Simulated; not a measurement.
Structures of CaRu3: which is lowest?

Plane-wave DFT with scalar-relativistic PAW potentials, cutoff 420 eV, Γ-centred meshes chosen by cell and gap, Gaussian smearing with energies taken to zero width. Every cell was relaxed (cell and atoms) in a run of its own, within the symmetry of its start. Functional: PBE.

Relaxed structures (starts from databases or built by putting these elements on another compound's sites):
A. Fm-3m, 4 atoms in the computed cell, a = 6.350 Å; sites (symmetry × multiplicity) Ca m-3m × 4, Ru -43m × 8 + m-3m × 4; start: built
B. Pm-3m, 4 atoms in the computed cell, a = 4.018 Å; sites (symmetry × multiplicity) Ca m-3m × 1, Ru 4/mm.m × 3; start: built

**Question.** Rank them by energy. Could pressure change the order?

**Answer.**
| structure | group | E − E(lowest) (meV/atom) | V (Å³/atom) | gap on mesh (eV) |
| --- | --- | --- | --- | --- |
| A | Fm-3m | 0.0 | 16.01 | 0.00 |
| B | Pm-3m | 79 | 16.22 | 0.00 |

A is lowest, 79 meV/atom under B. The lowest is also the densest of these, so pressure wouldn't bring one of the others in at first order. Other structures may lie lower than all of these, and vibrations aren't counted.

Of two timed runs behind this (PBE cell relaxation; inputs of 4 atoms), the shorter needed 16 s of wall time and the longer 21 s, on one thread of Intel Xeon 6975P-C (Granite Rapids). Launch command: `dft run input.yaml --threads 1 --pin off --max-ram 2560MiB --backend cpu --events-out ev --progress --plain --runs-dir out`. The hosts were shared, and the program was a development build.
